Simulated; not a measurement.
An input:

```yaml
crystal:
  lattice:
    - [1.9036109523, 1.0990502958, 3.6081612956]
    - [-1.9036109523, 1.0990502958, 3.6081612956]
    - [0.0, -2.1981005915, 3.6081612956]
  atoms:
    - { symbol: As, position: [0.7737100447, 0.7737100447, 0.7737100447] }
    - { symbol: As, position: [0.2262899553, 0.2262899553, 0.2262899553] }
hamiltonian:
  xc: pbe
  pseudopotentials:
    kind: paw
    paw:
      As: "pseudopotentials/As.paw"
basis:
  ecutwfc: 420
  fft_grid_basis: typed
kpoints:
  mp_grid: { grid: [10, 10, 10], shift: [0, 0, 0] }
magnetization:
  spin_polarized: false
scf:
  occupations: { method: cold, width: 0.01 }
  lower_state_search: "off"
output:
  stress: true
```

and its output:

```
Engine: dft, x86_64-unknown-linux-gnu
Pseudopotentials: kind: paw
Pseudopotential: As, paw, valence charge 15, recommended cutoff 420 eV (normal) 
Functional definition: PBE
  parameter kappa = 0.804
  parameter beta = 0.06672455060314922
  exchange = pbe_x(kappa = kappa, mu = beta*pi^2/3)
  correlation = pbe_c(beta = beta)
Crystal: 2 atoms, lattice volume = 45.293 Å³
Basis set: ecut = 420 eV, 901 PW (Γ)
Bands: 19, of which v1, the nominal top of the filled ones, is band 15 counted from 1 (14 counted from 0)
Symmetry: 12 space group operations
Space group: R-3m (ITA 166), of the structure as read, at distance tolerance 3.6e-5 Å
k-points: 116 of 1000
Non-local potential: As, projectors of the file, l = 0: 2, l = 1: 2, l = 2: 3, l = 3: 1
PAW form: soft (Blöchl's): semilocal exchange-correlation on the pseudo side does not see the compensation charge
PAW one-centre angular grid: As, 590 points (default); XC on 64 Gauss nodes
Initial density: superposition of atomic densities (neutral atoms: chi_scale 0, normalization atom), corrected by the library's trained network
Initial wavefunctions: pseudopotential atomic-orbital guess
Functional: x = pbe(κ = 0.804, μ = 0.2195149727645171), c = pbe(β = 0.06672455060314922)
SCF iter   1: F=—  HF=-9712.276078 eV  |F-HF|=—  |Δ(HF+E_count)|=         —  Δρ=1.51e-3  dr2=9.36e-4  ethr=1.77e-3  ⟨swp⟩=6.0  Hψ=10090  notcnv=0
SCF iter   2: F=—  HF=-9712.276427 eV  |F-HF|=—  |Δ(HF+E_count)|=   3.49e-4  S|Δr|=    0.00e0  Δρ=6.18e-4  dr2=6.26e-5  ethr=3.12e-6  ⟨swp⟩=2.0  Hψ=5337  notcnv=0
SCF iter   3: F=—  HF=-9712.276529 eV  |F-HF|=—  |Δ(HF+E_count)|=   1.02e-4  S|Δr|=    0.00e0  Δρ=3.15e-4  dr2=1.42e-5  ethr=2.09e-7  ⟨swp⟩=2.0  Hψ=4402  notcnv=0
SCF iter   4: F=—  HF=-9712.276579 eV  |F-HF|=—  |Δ(HF+E_count)|=   5.03e-5  S|Δr|=    0.00e0  Δρ=9.45e-5  dr2=1.70e-6  ethr=4.74e-8  ⟨swp⟩=2.0  Hψ=3226  notcnv=0
SCF iter   5: F=-9712.276584 eV  HF=-9712.276584 eV  |F-HF|=1.64e-7  |Δ(HF+E_count)|=   4.66e-6  S|Δr|=    0.00e0  Δρ=1.68e-5  dr2=5.56e-8  ethr=3.33e-10  ⟨swp⟩=3.0  Hψ=8981  notcnv=0
SCF 1 converged in 5 iterations: F = -9712.276584 eV  dr2 = 5.56e-8
SCF converged after 5 iterations
Stability not checked: this state was not tested for a lower state beside it, because cold or Methfessel-Paxton smearing, or corrected tetrahedra, fill the levels in a way that the test cannot read (fill_not_monotonic; see scf.lower_state_search)
Free energy (F): -9712.276584 eV
Harris-Foulkes:  -9712.276584 eV  (|F-HF|=1.64e-7)
Internal energy: -9712.276545 eV  (E = F + TS)
E sigma→0 (E₀):  -9712.276571 eV
Entropy (-TS):   -0.000039 eV (-0.020 meV/atom)
Fermi energy:    10.060736 eV
--- Per-component energies (eV) ---
  E_band       = -487.729556
  E_kinetic    = 203.970240
  E_local      = -3433.676630  (includes V_loc(G=0)·N_el)
  E_nonlocal   = -1341.536066
  E_hartree    = 1887.596836
  E_xc         = -158.034364
  E_vxc        = -157.836526  (∫ρ·V_xc dr)
  E_paw        = -3669.037641  (= ΣΔE_a)
  E_vpaw       = 466.158480  (= ΣTr[D̂ρ^β])
  E_aug_tail   = 0.000017  (compensation charges beyond the density's cutoff)
  E_ewald      = -3201.558935
  E_smearing   = -0.000039  (= −TS)
  E_closure    = 0.000000  (closes the sum)
  Σ components = -9712.276584   (vs F -9712.276584, Δ=0.00e0)
--- Stress (GPa, compression-positive) ---
        0.033787      -0.000000      -0.000000
       -0.000000       0.033787      -0.000000
       -0.000000      -0.000000      -0.064712
  P = ⅓ Tr σ = 0.0010 GPa (0.010 kbar)
```

Launched by

```sh
dft run input.yaml --threads 1 --pin off --max-ram 3584MiB --backend cpu --events-out ev --progress --plain --runs-dir out
```

On 1 thread of Intel(R) Xeon(R) Platinum 8259CL CPU @ 2.50GHz (Skylake/Cascade Lake) (shared host) this took about 5.7 s of wall time and 5.6 s of CPU time.
